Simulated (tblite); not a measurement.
## Cd₂SeO: one setting at a time in tblite

Simulated with tblite 0.8.0. This is a test of settings. The cell was built from a prototype and was relaxed with r2SCAN in plane waves (unnamed code). It may be hypothetical. All runs are without spin polarisation.

The symmetry is P3m1 (No. 156, trigonal); a = 3.933 Å, c = 6.549 Å in the conventional setting, 21.93 Å³ an atom. Around O lie 4 Cd at 2.17–2.33 Å; around Se lie 4 Cd at 2.58–2.65 Å; around Cd lie 1 O at 2.17 Å and 3 Se at 2.58 Å; around Cd lie 3 O at 2.33 Å and 1 Se at 2.65 Å.

The base run uses GFN1-xTB on a cluster of 72 atoms.

```python
import json
from ase import Atoms
from ase.build import make_supercell
from ase.units import Bohr, GPa, Hartree
from tblite.interface import Calculator

atoms = Atoms(['O', 'Se', 'Cd', 'Cd'],
              cell=[[3.932626, -0.0, -0.0], [-1.966313, 3.405754, 0.0], [-0.0, 0.0, 6.549278]],
              scaled_positions=[[0.666667, 0.333333, 0.005318], [0.333333, 0.666667, 0.487672], [0.666667, 0.333333, 0.673296], [0.333333, 0.666667, 0.083715]],
              pbc=True)
cluster = make_supercell(atoms, [[3, 0, 0], [0, 3, 0], [0, 0, 2]])
calc = Calculator('GFN1-xTB', cluster.numbers, cluster.positions / Bohr, lattice=cluster.cell[:] / Bohr, periodic=cluster.pbc)
calc.set('temperature', 0.02 / Hartree)
calc.set('max-iter', 150)
res = calc.singlepoint()
levels = res.get('orbital-energies') * Hartree
nv = round(res.get('orbital-occupations').sum() / 2)
cells = len(cluster) // len(atoms)
out = {'energy_per_cell': res.get('energy') * Hartree / cells, 'homo': levels[nv - 1], 'lumo': levels[nv],
       'stress': (-res.get('virial') * Hartree / cluster.get_volume() / GPa).tolist(), 'charges': res.get('charges')[:len(atoms)].tolist(), 'electrons': 2 * nv / cells}
json.dump(out, open('results.json', 'w'))
for key, value in out.items():
    print(key, value)
```

Command: `python run.py`. It took 3.4 s on 1 thread of Arm Neoverse V1 (shared host), peak memory 0.11 GiB.

It converged with no gap at the points read and a pressure of 4.56 GPa (positive in compression). xTB was fitted to molecules, so gaps, charges and pressures of solids can be far off.

Each further run moved one setting: accuracy (scale of the thresholds); temperature (electronic temperature in eV); charge (charge of the whole cluster); cluster (size of the cluster in conventional cells). Changes are from the base run, which isn't itself converged in every setting; energies of another Hamiltonian, functional, basis or charge aren't compared, and those at a high electronic temperature are mostly its entropy term.

| setting | how it ended | gap change (eV) | energy change (meV/atom) | pressure change (GPa) | time (s) |
| --- | --- | --- | --- | --- | --- |
| accuracy = 0.01 | converged | 0.00 | 0.0 | 0.00 | 3.6 |
| accuracy = 10.0 | converged | 0.00 | 0.0 | 0.00 | 2.6 |
| temperature = 0.3 | converged | 0.00 | -34.6 | 0.43 | 3.1 |
| charge = 2.0 (poor on purpose) | converged | – | – | – | 3.2 |
| cluster = 1x1x1 (poor on purpose) | converged | 0.00 | 1738.4 | 13.59 | 0.81 |

accuracy = 0.01 changes nothing that matters here. accuracy = 10.0 changes nothing that matters here.

Spin-orbit coupling is left out.
